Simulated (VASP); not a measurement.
Crystal: HfRe2.

```
Hf Re
1.0
     4.03787    0.00000    0.00000
    -2.01893    3.49690    0.00000
     0.00000    0.00000    3.93637
Hf Re
1 2
Direct
  0.00000 0.00000 0.00000
  0.33333 0.66667 0.50000
  0.66667 0.33333 0.50000
```

The cell was built by a generator and needn't be a form met in nature.

```yaml
Program: VASP 6.6.1
Task: relaxation of cell and atoms
Functional: PBE
Potentials_or_basis: VASP PAW PBE potentials, release 64 (Hf_pv, Re)
Cutoff: 600 eV
k_mesh: 8 × 8 × 7
Occupations: methfessel-paxton, width 0.2 eV
Spin: no spin polarisation
```

At the start: pressure 16.6 GPa; volume 18.53 Å³/atom.

Problem. Where does the relaxation end?

Solution. Over 11 steps the energy falls by 76.6 meV/atom and the volume is 19.52 Å³/atom (+5.3 %); space group P6/mmm (No. 191, to 0.05 Å).

Step by step:
```csv
step,energy change (eV),largest force (eV/Å),pressure (GPa),volume (Å³)
1,0.0000,0.0000,16.59,55.58
2,1.2804,0.0000,-28.08,72.36
3,-0.2173,0.0000,-1.80,59.85
4,-0.2192,0.0000,-0.61,59.50
5,-0.2192,0.0000,-0.27,59.42
6,-0.2251,0.0000,-0.06,59.10
7,-0.2296,0.0000,0.35,58.52
8,-0.2297,0.0000,0.40,58.47
9,-0.2279,0.0000,-1.38,58.91
10,-0.2298,0.0000,-0.06,58.56
11,-0.2298,0.0000,0.03,58.55
```

Final structure:
```cif
data_structure
_symmetry_space_group_name_H-M 'P 1'
_symmetry_Int_Tables_number 1
_cell_length_a 4.1834
_cell_length_b 4.1834
_cell_length_c 3.8633
_cell_angle_alpha 90.000
_cell_angle_beta 90.000
_cell_angle_gamma 120.000
_cell_volume 58.55
loop_
_atom_site_label
_atom_site_type_symbol
_atom_site_fract_x
_atom_site_fract_y
_atom_site_fract_z
_atom_site_occupancy
Hf1 Hf 0.00000 0.00000 0.00000 1
Re1 Re 0.33333 0.66667 0.50000 1
Re2 Re 0.66667 0.33333 0.50000 1
```

Run time: the PBE cell relaxation behind this (3 atoms in its input) took 1.8 min of wall time on one MPI rank of Intel Xeon Platinum 8559C (Emerald Rapids). Command: `mpirun -np 1 vasp_std > vasp.out`. The host was shared, so the time is rough.
